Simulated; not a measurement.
LuAs: frozen-core PAW against all-electron methods

```xyz
2
Lattice="0.0000 2.8487 2.8487 2.8487 0.0000 2.8487 2.8487 2.8487 0.0000" Properties=species:S:1:pos:R:3 pbc="T T T"
Lu    0.0000    0.0000    0.0000
As    2.8487    2.8487    2.8487
```

Atom numbers follow the list: Lu1, As2.

The structure comes from a relaxation in the same program, started in the rocksalt type, and has space group Fm-3m. Whether it is a known phase or the ground state wasn't checked.

No spin–orbit coupling, which matters for the heavy atoms here.

Levels of theory: DFT, PBE, PAW with the program's default frozen-core files, scalar-relativistic; DFT, PBE, all-electron PAW with datasets made for the crystal, scalar-relativistic; DFT, PBE, all-electron LAPW, scalar-relativistic.

For PAW: a Γ-centred 10×10×10 k mesh, Fermi–Dirac smearing of 0.05 eV, cutoff 420 eV, no spin polarisation. The crystal-made all-electron datasets (AE datasets) take a cutoff of 340 eV at this cell. LAPW targets a basis error of 0.5 meV/atom. The runs share mesh, smearing and spin set-up. Plane-wave (PAW) pressures include the program's estimate of the Pulay term.

Stress and pressure are positive in compression.

Levels count from the Fermi level.

```
                      quantity     PAW  AE datasets    LAPW
                pressure (GPa)    0.00         0.01    0.01
highest filled level at Γ (eV)  -4.885       -4.891  -4.892
  lowest empty level at Γ (eV)   0.558        0.558   0.558
highest filled level at L (eV)  -2.133       -2.132  -2.132
  lowest empty level at L (eV)   3.674        3.674   3.674
highest filled level at K (eV)  -1.590       -1.589  -1.589
  lowest empty level at K (eV)   1.237        1.237   1.237
```

PAW's pressure differs from the LAPW value by about 0.01 GPa or less.

Time and hardware: 3 timed runs behind this (inputs of 2 atoms) took 17 to 35 s of wall time each, on one thread (processor not recorded). The program was a development build.
